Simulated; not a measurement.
## Notes on Tl₄P₂Au₂S₇

```yaml
crystal:
  lattice:
    - [6.55070, -0.16188, 0.16633]
    - [-0.16714, 6.73319, 0.12259]
    - [-0.38819, 0.18404, 9.36104]
  atoms:
    - { symbol: S, position: [0.89560, 0.43137, 0.23858] }
    - { symbol: S, position: [0.16957, 0.92752, 0.80503] }
    - { symbol: S, position: [0.13978, 0.51574, 0.77138] }
    - { symbol: S, position: [0.84966, 0.98848, 0.24974] }
    - { symbol: Tl, position: [0.44589, 0.23959, 0.18488] }
    - { symbol: Tl, position: [0.59102, 0.74467, 0.84406] }
    - { symbol: S, position: [0.28721, 0.26167, 0.50087] }
    - { symbol: S, position: [0.69092, 0.78858, 0.49705] }
    - { symbol: Au, position: [0.00298, 0.49353, 0.01160] }
    - { symbol: Au, position: [0.01752, 0.00130, 0.99371] }
    - { symbol: P, position: [0.29195, 0.25340, 0.71357] }
    - { symbol: P, position: [0.74071, 0.72382, 0.26091] }
    - { symbol: Tl, position: [0.76471, 0.25531, 0.56496] }
    - { symbol: Tl, position: [0.17700, 0.79418, 0.47193] }
    - { symbol: S, position: [0.55356, 0.22329, 0.83142] }
```

The numbers come from plane-wave PAW DFT: r2SCAN, no spin polarisation, 500 eV, 3×3×2 (shifted by 0, 0.5, 0 steps) k points, fermi-dirac occupations (width 0.1 eV). Nothing was relaxed.

**Question.** What is the band gap?

**Answer.** The gap on the k mesh is 0.85 eV; the mesh may miss the band edges, so the true gap of this level can be smaller.

**Question.** What does the stress say?

**Answer.** The pressure is 0.1 GPa (compression positive), so with the atoms held at these fractions the cell is close to zero pressure; the forces are large, so a full relaxation may end otherwise. The principal stresses -1.8, -1.1, 3.1 GPa differ, so its shape would change too.

**Question.** Where is the largest force?

**Answer.** The largest is on S4: 5.73 eV/Å, components (3.43, 3.99, -2.27). It makes 151° with the line to a nearest neighbour, P12 at 1.89 Å, pointing away from it.

**Question.** Which orbitals make up the band edges?

**Answer.** Within 0.7 eV of the edges, the states project mainly on S p (64 %) and P p (12 %) below the gap and on S p (33 %), Tl p (24 %) and P p (14 %) above it.

**Question.** Is it stable against the elements?

**Answer.** -0.16 eV an atom against the elements' usual phases (free molecules for gases, crystals otherwise, with no correction for O₂ or N₂), so it is bound against them; other compounds may still compete. Relaxing would lower it.

**Question.** Which element gives electrons and which takes them?

**Answer.** Bader charges in e: Tl +0.64 to +0.69, P +0.98 to +1.26, Au +0.03 to +0.09, S -1.02 to -0.43. In the mean P gives up most and S takes most.

Origin: a cell with a point defect, so it need not be a known compound. Caveats: an odd or shifted mesh can miss the band edges, so this level's true gap may be smaller; no spin-orbit coupling, which can shift this gap by tenths of an eV; atoms or cell far from equilibrium.

Cost: the run behind this (15 atoms in its input) took 3.7 min of wall time on 2 threads (processor not recorded). The program was a development build.
